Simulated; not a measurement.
**From formation energies to a reaction energy: In5Sb3As2**

Theory: DFT PBE, scalar-relativistic, plane waves, PAW. All cells share a 420 eV cutoff and Γ-centred k meshes spaced at most about 0.3 Å⁻¹ (about 0.25 or finer for metals, 2π included). No spin polarisation.

The zero of energy is the elements' standard structures at the same level; no fitted shifts are applied.

Temperature and zero-point effects are left out. Spin–orbit coupling, which can matter for Sb, is left out. The reference form of As is held partly by dispersion forces, which this level lacks.

A trial structure of In5Sb3As2 (reached from: As/Sb ordered on a cell of InSb; relaxed: space group Pmm2 (No. 25), a = 5.971 Å, b = 14.601 Å, c = 3.074 Å) has a formation energy of 0.068 eV/atom. At its composition the lowest mixture among the elements and 9 reference phases computed alike (others may be missing) consists of these:

```
       phase  source  ΔE_f (eV/atom)
InAs (F-43m)     COD          -0.244
InSb (F-43m)     COD          -0.128
```

Q: Write the balanced decomposition and find its energy per atom, per formula unit and per mole of formula units.

A: Balancing In, Sb and As gives In5Sb3As2 → 2 InAs + 3 InSb. The left side holds 10 atoms, and the products take 4/10 (InAs) and 6/10 (InSb) of them. The mixture therefore lies at 4/10 × (-0.244) + 6/10 × (-0.128) = -0.174 eV/atom. The reaction energy is -0.174 − (0.068) = -0.242 eV/atom. Times 10 atoms that is -2.420 eV per In5Sb3As2, and times 96.485 it is -233 kJ per mole of In5Sb3As2. Decomposition is downhill, so the trial structure is unstable against this mixture.
